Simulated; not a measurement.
**LaN: a single-point run**

Wanted: a converged single-point run for LaN, and a check of what comes out. The structure is shown as the input types it.

Method: density functional or hybrid calculation with the settings of its input, plane waves (as first typed).

### Step 1. The system as given

The structure is cubic, space group Fm-3m (No. 225). The conventional cell has a = 5.306 Å, b = 5.306 Å, c = 5.306 Å, α = 90.00°, β = 90.00°, γ = 90.00°. Around La (site symmetry m-3m) lie 6 N at 2.65 Å. N (site symmetry m-3m) has 6 La at 2.65 Å as nearest neighbours.

Coordinates:

```
CELL_PARAMETERS angstrom
0.00000 2.65275 2.65275
2.65275 0.00000 2.65275
2.65275 2.65275 0.00000
ATOMIC_POSITIONS crystal
La 0.00000 0.00000 0.00000
N 0.50000 0.50000 0.50000
```

### Step 2. Input and run

Input file input.yaml:

```yaml
crystal:
  lattice:
    - [0.0, 2.6527537466, 2.6527537466]
    - [2.6527537466, 0.0, 2.6527537466]
    - [2.6527537466, 2.6527537466, 0.0]
  atoms:
    - { symbol: La, position: [0.0, 0.0, 0.0] }
    - { symbol: "N", position: [0.5, 0.5, 0.5] }
kpoints:
  mp_grid: { grid: [6, 6, 6] }
hamiltonian:
  xc: pbe
scf:
  occupations: { method: fermi_dirac, width: 0.02 }
  n_extra_bands: 4
  mixing: { beta: 5.0 }
  max_iter: 98
output:
  forces: true
  stress: true
  eigenvalues: true
```

On the command line:

```sh
$ dft run input.yaml --threads 4 --pin off --max-ram 3686MiB --backend cpu --events-out ev --progress --plain --runs-dir out
```

What happens when this is run?

The run ended at the input check. The line that matters: «invalid value for `scf.mixing.beta`: must be finite and in (0, 1]; got 5»

Look at the input: scf.mixing.beta is 5.0. The program checks this value's range before starting, and it fails the check.

Remedy: delete scf.mixing.beta (the default then holds).

The run behind this (2 atoms in its input) lasted 0.03 s of wall time on 4 threads (processor not recorded). The program was a development build.
